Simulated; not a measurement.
Two states of NiF$_{2}$

```
CELL_PARAMETERS angstrom
4.63193 0.00000 0.00000
0.00000 4.63193 0.00000
0.00000 0.00000 3.04481
ATOMIC_POSITIONS crystal
Ni 0.00000 0.00000 0.00000
Ni 0.50000 0.50000 0.50000
F 0.30400 0.30400 0.00000
F 0.69600 0.69600 0.00000
F 0.80400 0.19600 0.50000
F 0.19600 0.80400 0.50000
```

Single point with PBE, with U_eff = 2.55 eV on Ni d (all-electron-ortho-atomic projectors). Cutoff 420 eV, PAW datasets, 4×4×6 (shifted by 0.5, 0.5, 0.5 steps) k mesh, gaussian filling (width 0.0959 eV).

State A: Ni1 down, Ni2 up (collinear spin). State B: Ni1 up, Ni2 up (collinear spin).

Problem. Which state is lower, and how do they differ?

Solution. State A is lower by 13.5 meV an atom at zero smearing.

| state | free energy (meV/atom) | largest moment in a small sphere (μB) | net moment (μB/cell) | gap on mesh (eV) | pressure (GPa) | largest force (eV/Å) |
| --- | --- | --- | --- | --- | --- | --- |
| A | 0.0 | 1.68 | 0.00 | 3.27 | 8.6 | 0.16 |
| B | 13.5 | 1.71 | 4.00 | 2.78 | 9.1 | 0.13 |

Origin: a known structure type with other elements, at an estimated volume, so it need not be a known compound. Caveats: the mesh misses a band edge that the path finds; gaps of Fe, Co and Ni magnets come out low on these datasets; an odd or shifted mesh can miss the band edges, so this level's true gap may be smaller.

Run times: of two timed runs behind this (inputs of 6 atoms), the shorter took 40 s of wall time and the longer 88 s, on one thread (processor not recorded). The program was a development build.
